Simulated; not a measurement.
Computed with DFT PBE, scalar-relativistic, plane waves, PAW. All cells share a 420 eV cutoff and Γ-centred k meshes spaced at most about 0.3 Å⁻¹ (about 0.25 or finer for metals, 2π included). No spin polarisation in the final relaxations.

Each of these unrelaxed guesses is relaxed in cell and atoms within its symmetry. A guess keeps its type if space group and coordination stay and the shape of the cell changes little (axis ratios within about 15 %, angles within 6°); the volume may change.

1. Al3InAs4

```cif
data_structure
_symmetry_space_group_name_H-M 'Pmm2'
_symmetry_Int_Tables_number 25
_cell_length_a 3.9005
_cell_length_b 7.8011
_cell_length_c 5.5162
_cell_angle_alpha 90.000
_cell_angle_beta 90.000
_cell_angle_gamma 90.000
_cell_volume 167.85
loop_
_atom_site_label
_atom_site_type_symbol
_atom_site_symmetry_multiplicity
_atom_site_Wyckoff_symbol
_atom_site_fract_x
_atom_site_fract_y
_atom_site_fract_z
_atom_site_occupancy
Al1 Al 2 g 0.00000 0.75000 0.00000 1
Al2 Al 1 d 0.50000 0.50000 0.50000 1
In1 In 1 c 0.50000 0.00000 0.50000 1
As1 As 2 h 0.50000 0.75000 0.75000 1
As2 As 1 a 0.00000 0.00000 0.25000 1
As3 As 1 b 0.00000 0.50000 0.25000 1
```

2. BeSe

```cif
data_structure
_symmetry_space_group_name_H-M 'P-6m2'
_symmetry_Int_Tables_number 187
_cell_length_a 3.7639
_cell_length_b 3.7639
_cell_length_c 8.8927
_cell_angle_alpha 90.000
_cell_angle_beta 90.000
_cell_angle_gamma 120.000
_cell_volume 109.10
loop_
_atom_site_label
_atom_site_type_symbol
_atom_site_symmetry_multiplicity
_atom_site_Wyckoff_symbol
_atom_site_fract_x
_atom_site_fract_y
_atom_site_fract_z
_atom_site_occupancy
Be1 Be 1 b 0.00000 0.00000 0.50000 1
Be2 Be 2 i 0.66667 0.33333 0.25887 1
Se1 Se 1 f 0.66667 0.33333 0.50000 1
Se2 Se 1 c 0.33333 0.66667 0.00000 1
Se3 Se 1 a 0.00000 0.00000 0.00000 1
```

Question: Which guesses survive the relaxation?

Answer: Guess 1 keeps its type.

```json
{"guess": "1", "kept": "yes", "start group": "Pmm2", "end group": "Pmm2", "V start (Å³/atom)": "21.0", "V end": "24.8", "b/a and c/a, end over start": "1.00, 1.00", "nearest neighbours start": "Al 4, As 4, In 4", "nearest neighbours end": "Al 4, As 4, In 4"}
{"guess": "2", "kept": "no", "start group": "P-6m2", "end group": "P-6m2", "V start (Å³/atom)": "18.2", "V end": "19.0", "b/a and c/a, end over start": "1.00, 0.55", "nearest neighbours start": "Be 1/3, Se 3/5", "nearest neighbours end": "Be 2/5, Se 2/9/11"}
```

Neighbours count within 15 % of an atom's shortest distance; end groups are read at 0.02 Å (0.05 Å in metals).

Cells relaxed within their symmetry can be saddle points.

In counts of neighbours, a slash parts the counts of unlike sites.

Timing: of two of the runs behind this (PBE cell relaxation; inputs of 6 to 8 atoms), the shorter took 2.2 min of wall time and the longer 3.5 min, on one thread of Intel Xeon Platinum 8259CL (Skylake/Cascade Lake). Launch command: `dft run input.yaml --threads 1 --pin off --max-ram 2560MiB --backend cpu --events-out ev --progress --plain --runs-dir out`. The hosts were shared, so the times are rough. The program was a development build.
